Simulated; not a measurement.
The calculation used DFT PBE, scalar-relativistic, plane waves, PAW. Settings: cutoff 420 eV, Γ-centred meshes spaced at most about 0.3 Å⁻¹, and about 0.25 Å⁻¹ or finer for metals (2π included), Gaussian smearing. No spin polarisation.

These are static total energies at zero pressure.

Compare these two cells of Li2GeAs2, each relaxed at this level.

A. Space group I4/mmm (No. 139), tetragonal, a = 4.160 Å, c = 10.620 Å. Li is surrounded by 4 As at 2.54 Å, 4 Li at 2.94 Å and 4 Ge at 3.37 Å; Ge has 8 As at 3.17 Å and 8 Li at 3.37 Å; As has 1 As at 2.39 Å, 4 Li at 2.54 Å and 4 Ge at 3.17 Å.

B. Space group P6/mmm (No. 191), hexagonal, a = 4.729 Å, c = 7.264 Å. Around Li lie 3 Ge at 2.73 Å and 3 Li at 2.73 Å; Ge has 2 As at 2.53 Å and 6 Li at 2.73 Å; around As lie 1 As at 2.21 Å and 1 Ge at 2.53 Å.

Question: Which would you expect to be lower, and how large is the difference?

Answer: A is lower, by 0.36 eV/atom. A has the ThCr2Si2 type, space group I4/mmm (No. 139), 18.4 Å³/atom and no gap on its mesh; B has space group P6/mmm (No. 191), 28.1 Å³/atom and no gap. Counting As or Ge atoms around Li (for each partner element, those within 1.25 times its shortest distance or 1.15 times the sum of covalent radii, where it is the nearest in units of that sum or under 1.3), A has Li 4 and B has Li 3. A and B both hold As–As pairs. The denser one is the lower, and pressure would at first widen the difference. Both come from invented guesses.

Cells relaxed within their symmetry can be saddle points.
